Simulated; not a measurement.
BeH$_{2}$ (I-42d)

Computed with DFT PBE, scalar-relativistic, plane waves, PAW.

Plane waves to 420 eV, a k mesh through Γ of 8×8×8 on the computed 6-atom cell and Gaussian smearing (0.02 eV); no spin polarisation.

The structure is relaxed at this level of theory with its symmetry kept, and needn't be the ground state of this composition.

Space group I-42d (No. 122), tetragonal, a = 4.039 Å, c = 6.071 Å. Around Be lie 4 H at 1.43 Å; H is surrounded by 2 Be at 1.43 Å.

```json
{
 "Volume per atom": "8.25 Å³",
 "Formation energy from the elements' standard states (uncorrected)": "-0.049 eV/atom",
 "Kohn–Sham band gap": "4.74 eV, indirect from Γ to (0.000, 0.000, 0.401)",
 "Orbital (Löwdin) character of the top 1 eV of the valence band": "H 1s 89 %, unprojected 10 %",
 "Electron masses at the edge by direction of the standard setting (m_e; one valley, along these axes only; no spin-orbit coupling)": "x: 0.59; y: 0.59; z: 0.42",
 "Hole masses at the edge by direction of the standard setting (m_e; one valley, along these axes only; no spin-orbit coupling)": "x: 1.7; y: 1.7; z: 0.60",
 "Bader charge by site (e)": "Be (2 in the cell) 1.62, H (4 in the cell) -0.81"
}
```

The cell was found from a structure generator's guess, not taken from experiment. Kohn–Sham gaps at this level usually fall short of measured ones.

Wall-clock times with 6 atoms in the input, where recorded: PBE cell relaxation, 12 s; PBE single point, 66 s. They ran on one thread of Arm Neoverse V1. Launch command: `dft run input.yaml --threads 1 --pin off --max-ram 2560MiB --backend cpu --events-out ev --progress --plain --runs-dir out`. Each time covers all that its run computed. The hosts were shared, so the times are rough. The program was a development build.
